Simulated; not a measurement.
Computed with an electronic-structure code, DFT PBE, scalar-relativistic, plane waves, PAW. Each cell gets a short relaxation within its symmetry: 420 eV, a coarse mesh through Γ, smearing of 0.2 eV, at most 16 steps to 0.08 eV/Å and 0.8 GPa. No spin polarisation. Energies are free energies per atom, good to some tens of meV/atom, end volumes are rough, and groups of ends are read at 0.1 Å.

Two trial cells of BeCd3Te4, not yet relaxed:

A.

Space group P-43m (No. 215). a = 5.605 Å, b = 5.605 Å, c = 5.605 Å, α = 90.00°, β = 90.00°, γ = 90.00°
```
atom  site  symmetry       x       y       z
  Be    1a      -43m  0.0000  0.0000  0.0000
  Cd    3c     -42.m  0.5000  0.5000  0.0000
  Te    4e       .3m  0.7442  0.7442  0.2558
```

B.

Space group P-43m (No. 215). a = 6.140 Å, b = 6.140 Å, c = 6.140 Å, α = 90.00°, β = 90.00°, γ = 90.00°
```csv
atom,site,symmetry,x,y,z
Be,1a,-43m,0.0000,0.0000,0.0000
Cd,3c,-42.m,0.5000,0.0000,0.5000
Te,4e,.3m,0.2350,0.7650,0.7650
```

**Question.** Which is lower as given, and which after relaxing?

**Answer.** As given, B is lower by 1.21 eV/atom. Relaxed, both fall into the same structure. A goes from P-43m at 22.0 Å³/atom to P-43m at 32.2 Å³/atom and gains 1.28 eV/atom. B goes from P-43m at 28.9 Å³/atom to P-43m at 32.4 Å³/atom and gains 0.08 eV/atom. The closest pair in A goes from Cd–Te at 2.41 Å to Be–Te at 2.50 Å. At the end, in A: Be has 4 Te at 2.50 Å; around Cd lie 4 Te at 2.85 Å; around Te lie 1 Be at 2.50 Å and 3 Cd at 2.85 Å.

These runs have no spin–orbit coupling, which can matter for Te.

Of two of the runs behind this (PBE cell relaxation; inputs of 8 atoms), the shorter needed 43 s of wall time and the longer 70 s, on one thread of Intel Xeon Platinum 8259CL (Skylake/Cascade Lake). Launch command: `dft run input.yaml --threads 1 --pin off --max-ram 2560MiB --backend cpu --events-out ev --progress --plain --runs-dir out`. The hosts were shared, so the times are rough. The program was a development build.
